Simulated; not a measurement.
## YbBi in the rocksalt structure

Level of theory: DFT, PBE, scalar-relativistic, collinear spin; plane waves to 420 eV with PAW datasets, Γ-centred 7×7×7 mesh, 0.05 eV Gaussian smearing. The datasets are the program's generated set soft_2.

```
CELL_PARAMETERS angstrom
0.00000 6.39594 6.39594
3.19797 0.00000 3.19797
3.19797 3.19797 0.00000
ATOMIC_POSITIONS crystal
Yb 0.25000 0.50000 0.50000
Bi 0.00000 0.00000 0.00000
Yb 0.75000 0.50000 0.50000
Bi 0.50000 0.00000 0.00000
```

The cell was built from a prototype; rock salt is the usual structure of such lanthanide and actinide compounds.

Starting moments: Yb 0.05 μB on each such atom, all parallel.

The cell above (space group Fm-3m at a tolerance of 0.05 Å) comes from a relaxation within its symmetry on a finer mesh. All atoms were then moved at random (spread 0.10 Å) and the cell was relaxed without symmetry.

Q: What does it relax into?

A: It doesn't stay. The energy falls by 1.1 meV/atom and the symmetry goes from Fm-3m to R-3m (No. 166, tolerance 0.05 Å), with a volume change of -0.3 %. It stays metallic.

The relaxed cell:

```cif
data_structure
_symmetry_space_group_name_H-M 'P 1'
_symmetry_Int_Tables_number 1
_cell_length_a 9.2489
_cell_length_b 4.4166
_cell_length_c 4.4158
_cell_angle_alpha 60.041
_cell_angle_beta 61.520
_cell_angle_gamma 61.527
_cell_volume 130.45
loop_
_atom_site_label
_atom_site_type_symbol
_atom_site_fract_x
_atom_site_fract_y
_atom_site_fract_z
_atom_site_occupancy
Yb1 Yb 0.25540 0.49581 0.49410 1
Bi1 Bi 0.00548 0.99574 0.99394 1
Yb2 Yb 0.75552 0.49572 0.49390 1
Bi2 Bi 0.50544 0.99590 0.99399 1
```

Conventional cell at that tolerance: a = 4.42 Å, b = 4.42 Å, c = 11.58 Å, α = 90.00°, β = 90.00°, γ = 120.00°.

```tsv
step (a selection, trial steps included)	E − E(end) (meV/atom)
1	47.4
2	2.4
3	0.4
4	0.1
5	0.0
6	0.0
```

Without a U the 4f levels of Yb lie too near the Fermi level, so their share of the states there, and what hangs on it, is overstated. These numbers lack spin–orbit coupling. The starting moments died out; a magnetic state reached from other starts isn't excluded. The run holds 0.7 f electrons more on Yb than the trivalent ion has, so it is between trivalent and divalent here. In such compounds it is trivalent as a rule, so this state is likely an artefact, and the extra f charge swells the ion. The k-mesh is coarse, so small energy differences aren't converged.

Wall time of the runs with 4 atoms in the input, where recorded: PBE single point, 20 s; PBE cell relaxation, 16 min. They ran on 2 threads (processor not recorded). Launch command: `dft run input.yaml --threads 2 --pin off --max-ram 2662MiB --backend cpu --events-out ev --progress --plain --runs-dir out`. Each time covers all that its run computed. The program was a development build.
